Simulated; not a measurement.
ScAl2N3: computed properties

Theory: DFT PBE, scalar-relativistic, plane waves, PAW.

Settings: cutoff 420 eV, Γ-centred mesh 6×6×6 on the computed 12-atom cell, Gaussian smearing of 0.02 eV; no spin polarisation.

The structure is relaxed at this level of theory with its symmetry kept, and needn't be the ground state of this composition.

```cif
data_structure
_symmetry_space_group_name_H-M 'Cmc2_1'
_symmetry_Int_Tables_number 36
_cell_length_a 9.8772
_cell_length_b 5.6807
_cell_length_c 5.0210
_cell_angle_alpha 90.000
_cell_angle_beta 90.000
_cell_angle_gamma 90.000
_cell_volume 281.72
loop_
_atom_site_label
_atom_site_type_symbol
_atom_site_symmetry_multiplicity
_atom_site_Wyckoff_symbol
_atom_site_fract_x
_atom_site_fract_y
_atom_site_fract_z
_atom_site_occupancy
Sc1 Sc 4 a 0.00000 0.67776 0.48090 1
Al1 Al 8 b 0.67120 0.66450 0.49733 1
N1 N 8 b 0.68092 0.65154 0.87596 1
N2 N 4 a 0.00000 0.69082 0.91250 1
```

(1) Formation energy from the elements' standard states (uncorrected)?

(2) Kohn–Sham band gap?

(3) Orbital (Löwdin) character of the top 1 eV of the valence band?

(4) Orbital (Löwdin) character of the lowest 1 eV of the conduction band?

## Answers

(1) -1.437 eV/atom.

(2) 2.98 eV.

(3) N 2p 84 %, Sc 3d 9 %.

(4) Sc 3d 73 %, Al 3p 9 %, N 2p 9 %, unprojected 4 %.

The cell was found from a structure generator's guess, not taken from experiment. Kohn–Sham gaps at this level usually fall short of measured ones. Löwdin shares on free-atom orbitals overweight diffuse shells in the empty bands.

Wall times with 12 atoms in the input, where recorded: PBE cell relaxation, 60 s; PBE single point, 86 s. They ran on one thread of Intel Xeon 6975P-C (Granite Rapids). Launch command: `dft run input.yaml --threads 1 --pin off --max-ram 2560MiB --backend cpu --events-out ev --progress --plain --runs-dir out`. Each time covers all that its run computed. The hosts were shared, so the times are rough. The program was a development build.
